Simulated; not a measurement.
All numbers below come from an electronic-structure code, DFT PBE, scalar-relativistic, plane waves, PAW. All cells share a 420 eV cutoff and Γ-centred k meshes spaced about 0.3 Å⁻¹ or finer (0.25 for metals, 2π included). No spin polarisation.

These are static total energies at zero pressure.

Compare these two cells of ZrTi2B3, each relaxed at this level.

1.

Space group Cmcm (No. 63). a = 10.136 Å, b = 8.833 Å, c = 3.125 Å, α = 90.00°, β = 90.00°, γ = 90.00°
```tsv
atom	site	symmetry	x	y	z
Zr	4c	m2m	0.5000	0.6485	0.7500
Ti	8g	..m	0.6663	0.1390	0.7500
B	8g	..m	0.8252	0.0554	0.2500
B	4c	m2m	0.5000	0.0546	0.2500
```

2.

Space group Cmcm (No. 63). a = 3.389 Å, b = 8.829 Å, c = 9.371 Å, α = 90.00°, β = 90.00°, γ = 90.00°
```csv
atom,site,symmetry,x,y,z
Zr,4c,m2m,0.0000,0.1489,0.7500
Ti,8f,m..,0.5000,0.3611,0.5812
B,8f,m..,0.0000,0.4464,0.4189
B,4c,m2m,0.0000,0.4418,0.7500
```

Task: Which arrangement of the elements on these sites is preferred, and by what margin?

Result: They are level within the accuracy (under 1 meV/atom apart). The two share one framework of sites and differ in which element sits where. Cell 1 has space group Cmcm (No. 63), 11.7 Å³/atom and no gap on its mesh; cell 2 has space group Cmcm (No. 63), 11.7 Å³/atom and no gap. Counting B atoms around Ti and Zr (those within 1.25 times the shortest such distance or 1.15 times the sum of covalent radii, 1.27 where that leaves under three; a plus sign parts nearer from farther groups), cell 1 and cell 2 both have Zr 7, Ti 6+1. Cell 1 and cell 2 both hold B–B chains. In cell 1, Zr is surrounded by 7 B at 2.50–2.62 Å, 4 Ti at 2.97 Å, 4 Zr at 3.05–3.13 Å and 2 Ti at 3.38 Å; Ti has 6 B at 2.35–2.42 Å, 1 B at 2.70 Å, 6 Ti at 2.91–3.13 Å, 2 Zr at 2.97 Å, 1 Ti at 3.37 Å and 1 Zr at 3.38 Å; B on a site of symmetry m has 2 B at 1.84 Å, 3 Ti at 2.35–2.36 Å, 3 Zr at 2.50–2.53 Å and 1 Ti at 2.70 Å; 1 more site not described. In cell 2, Zr has 7 B at 2.47–2.59 Å and 8 Ti at 2.98–3.11 Å; Ti has 6 B at 2.40–2.42 Å, 1 B at 2.72 Å, 4 Ti at 2.89–3.16 Å and 4 Zr at 2.98–3.11 Å; B on a site of symmetry m is surrounded by 2 B at 1.79–1.87 Å, 4 Ti at 2.40 Å, 2 Zr at 2.47 Å and 1 Ti at 2.72 Å; 1 more site not described. Both come from trial cells of a structure search.

For metals, differences of a few meV/atom aren't resolved. Trial moments fell under 0.15 μB along the way in Cmcm; another start might hold them. Cells relaxed within their symmetry can be saddle points.

Wall times with 12 atoms in the input, where recorded: PBE single point (2 runs), 49 to 57 s each; PBE cell relaxation (2 runs), 3.9 to 5.1 min each. They ran on one thread of AMD EPYC 7R43 (Zen 3). Launch command: `dft run input.yaml --threads 1 --pin off --max-ram 2560MiB --backend cpu --events-out ev --progress --plain --runs-dir out`. This isn't a like-for-like benchmark. The hosts were shared, so the times are rough. The program was a development build.
